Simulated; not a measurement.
# Charge transition levels of Bi started on an O site in wurtzite ZnO

Supercell of 96 atoms (a = 9.690 Å, b = 11.189 Å, c = 10.429 Å, α = 90.00°, β = 90.00°, γ = 90.00°), the single k point (¼, ¼, ¼) without its symmetry partners, the program with PAW and plane waves, without spin–orbit coupling. Each charge state was relaxed with PBEsol; other functionals are single points on PBEsol atoms unless said otherwise; where several starts ran, each row takes the lowest. The valence top and gap of the host come from its small cell on a dense mesh, with the band extrema sought between the mesh points, lined up by the mean potential. Energies hold the monopole and alignment terms (assumed dielectric constant 8.3) and put the Fermi level at the host's valence top.

PBEsol (host gap 0.70 eV):

```
charge  energy less that of q = 0 (eV)  moment (μB)  nearest atoms to the placed atom or the middle of the vacant sites (Å)
    0*                           0.000          1.0                                      Zn 2.52, Zn 2.54, Zn 2.57, Zn 2.58
   −1*                           1.583  0 (no spin)                                      Zn 2.49, Zn 2.50, Zn 2.51, Zn 2.53
```

Question: Where do the PBEsol transition levels lie? A level (q/q′) is [E(q′) − E(q)]/(q − q′).

Answer: Among the charges computed, from the valence top: (0/−1) at 1.58 eV (with a starred state), above the gap.

Question: With a host gap of 2.53 eV, estimate where HSE06 (atoms relaxed with HSE06) puts the levels of the charges 0, −1.

Answer: Among the charges computed, from the valence top: (0/−1) at 2.76 eV, above the gap.

HSE06 (atoms relaxed with HSE06) (host gap 2.53 eV):

```
charge  energy less that of q = 0 (eV)  moment (μB)  nearest atoms to the placed atom or the middle of the vacant sites (Å)
     0                           0.000          1.0                                      Zn 2.51, Zn 2.54, Zn 2.54, Zn 2.57
    −1                           2.759  0 (no spin)                                      Zn 2.47, Zn 2.48, Zn 2.48, Zn 2.51
```

Question: With a host gap of 2.53 eV, estimate where HSE06 puts the levels of the charges 0, −1.

Answer: Among the charges computed, from the valence top: (0/−1) at 2.79 eV, above the gap.

HSE06 (host gap 2.53 eV):

```tsv
charge	energy less that of q = 0 (eV)	moment (μB)	nearest atoms to the placed atom or the middle of the vacant sites (Å)
0	0.000	1.0	Zn 2.52, Zn 2.54, Zn 2.57, Zn 2.58
−1	2.792	0 (no spin)	Zn 2.49, Zn 2.50, Zn 2.51, Zn 2.53
```

Question: By HSE06 the formation energies against the elements at the valence top are 8.12 eV (q = 0), 10.91 eV (q = −1). Which of these states is stable with the Fermi level 1.26 eV above the valence top?

Answer: E(q) + q·E_F gives 8.12 eV (q = 0), 9.65 eV (q = −1), so q = 0 (charges beyond the list could lie lower).

* the charge sits partly or wholly in a band of the host, so this cell can't place a level with this state, and a match or miss with it says little.

A level within a few tenths of an eV of an edge may be shallow, or near the edge only because that functional's gap is too small. A cell of this size at one k point can't place a shallow carrier.

Semilocal functionals tend to spread a hole or an electron that a hybrid traps, and a hybrid on PBEsol atoms lacks the distortion that traps it.

By PBEsol the host's top filled band at this k point lies 0.10 eV below the valence top and its lowest empty band 0.96 eV above the conduction edge. A charge in those bands shifts the levels by as much, and the point-charge term doesn't apply to it.

A level outside the gap means that one of its two charge states isn't stable for a Fermi level in the gap, in this cell.

Wall times, where recorded: PBEsol single point (5 runs, 2 to 96 atoms), 1.5 to 24 s each on 7 to 8 threads, plus one NVIDIA GB300 GPU for 4 of the runs; PBEsol relaxation (2 runs, 96 atoms), 7.8 to 14 s each on one NVIDIA GB200 GPU, with 8 threads; HSE06 single point (7 runs, 2 to 96 atoms), 3.9 s to 14 min each on 7 to 8 threads, plus one NVIDIA GB200 or GB300 GPU for 6 of the runs; HSE06 relaxation (4 runs, 96 atoms), 32 s to 2.4 min each on one NVIDIA GB200 or GB300 GPU, with 8 threads. They ran on 7 to 8 threads of Arm Neoverse V2 (where recorded), plus one NVIDIA GB200 or GB300 GPU for 16 of the runs. The times give a sense of scale, and aren't a controlled comparison. Some machines were shared, and the program was a development build.
